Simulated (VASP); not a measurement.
# SiH₄: harmonic vibrations of a molecule

SiH₄, molecule in box, 5 atoms in the cell. PBE, harmonic vibrations; PAW potentials Si, H (PBE set).

## Input

INCAR.step1:
```
SYSTEM = SiH4
PREC = Accurate
ENCUT = 400
EDIFF = 1E-8
ISMEAR = 0
SIGMA = 0.01
ISYM = 0
LREAL = .False.
LASPH = .True.
NELM = 100
ALGO = Normal
LWAVE = .False.
LCHARG = .False.
IBRION = 2
NSW = 150
ISIF = 2
EDIFFG = -0.002
POTIM = 0.5
```

INCAR.step2, as INCAR.step1 but for:
```
- IBRION = 2
- NSW = 150
- ISIF = 2
- EDIFFG = -0.002
- POTIM = 0.5
+ IBRION = 5
+ NFREE = 4
+ POTIM = 0.015
+ NSW = 1
```

KPOINTS:
```
k-points
0
Gamma
  1 1 1
```

POSCAR.step1:
```
SiH4
1.0
   12.0000000000      0.0000000000      0.0000000000
    0.0000000000     12.0000000000      0.0000000000
    0.0000000000      0.0000000000     12.0000000000
Si H
1 4
Direct
    0.5162250000      0.4749375000      0.5191458300
    0.5968583300      0.4175708300      0.5933958300
    0.4053083300      0.4786791700      0.5738208300
    0.5074666700      0.4132458300      0.4122708300
    0.5552666700      0.5902541700      0.4971375000
```

Commands (each step's output is kept before the next begins):
```
cat potpaw_PBE.64/Si/POTCAR potpaw_PBE.64/H/POTCAR > POTCAR
cp INCAR.step1 INCAR
cp POSCAR.step1 POSCAR
mpirun -np 4 vasp_gam > vasp.out
cp CONTCAR POSCAR
cp INCAR.step2 INCAR
mpirun -np 4 vasp_gam > vasp.out
```

## Result

- Vibrations (cm⁻¹; a negative value is imaginary): 2195, 2195, 2194, 2186, 947, 947, 881, 881, 880
- Zero-point energy (eV): 0.825
- Translations and rotations, which should read zero (cm⁻¹): -37, -14, -3, 6, 13, 31
- Vibrational entropy at 298 K (meV/K): 0.030
- Displaced cells: 60
- Ionic steps, all stages: 68
- Electronic steps, all stages: 1187

VASP 6.6.1 took 563 s on 4 cores (Intel Xeon 6975P-C (Granite Rapids)), a shared host.
